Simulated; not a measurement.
**Is this InGa3As4 stable against decomposition?**

Computed with an electronic-structure code, DFT PBE, scalar-relativistic, plane waves, PAW. All cells share a 420 eV cutoff and Γ-centred k meshes spaced at most about 0.3 Å⁻¹ (about 0.25 or finer for metals, 2π included). No spin polarisation.

Energies over the elements count from the elements' standard structures at the same level, with no fitted energy shifts.

All energies are static (0 K, no zero-point motion). For metals, differences of a few meV/atom aren't resolved. The reference form of As is held partly by dispersion forces, which this level lacks.

The competitors are the elements and 9 reference phases of this chemical system (from databases or known types, among them Ga3As, GaAs, In2GaAs3, In3As, In3Ga, InAs, InGa, InGa3), relaxed at the same level; other known phases may be missing.

The candidate was reached from: In and Ga ordered on zinc blende sites.

```yaml
crystal:
  lattice:
    - [5.85778, 0.00000, 0.00000]
    - [0.00000, 5.85778, 0.00000]
    - [0.00000, 0.00000, 5.85778]
  atoms:
    - { symbol: In, position: [0.00000, 0.00000, 0.00000] }
    - { symbol: Ga, position: [0.50000, 0.00000, 0.50000] }
    - { symbol: Ga, position: [0.50000, 0.50000, 0.00000] }
    - { symbol: Ga, position: [0.00000, 0.50000, 0.50000] }
    - { symbol: As, position: [0.25937, 0.74063, 0.74063] }
    - { symbol: As, position: [0.25937, 0.25937, 0.25937] }
    - { symbol: As, position: [0.74063, 0.74063, 0.25937] }
    - { symbol: As, position: [0.74063, 0.25937, 0.74063] }
```

Question: Is it stable, and against what?

Answer: Not stable. Its formation energy is -0.308 eV/atom. The lowest competing mixture at this composition is this:

```
phase      space group             source  share of atoms  ΔE_f (eV/atom)
 GaAs  F-43m (No. 216)                COD          0.7500          -0.352
 InAs  F-43m (No. 216)  Materials Project          0.2500          -0.244
```

The mixture lies at -0.325 eV/atom, and the candidate lies 17 meV/atom above it (18 meV/atom from unrounded values). The candidate matches no cell in the subsets of the Crystallography Open Database and the Materials Project at hand. Such a margin is small enough for a metastable phase. Checks: no imaginary mode at Γ (other wave vectors untested).
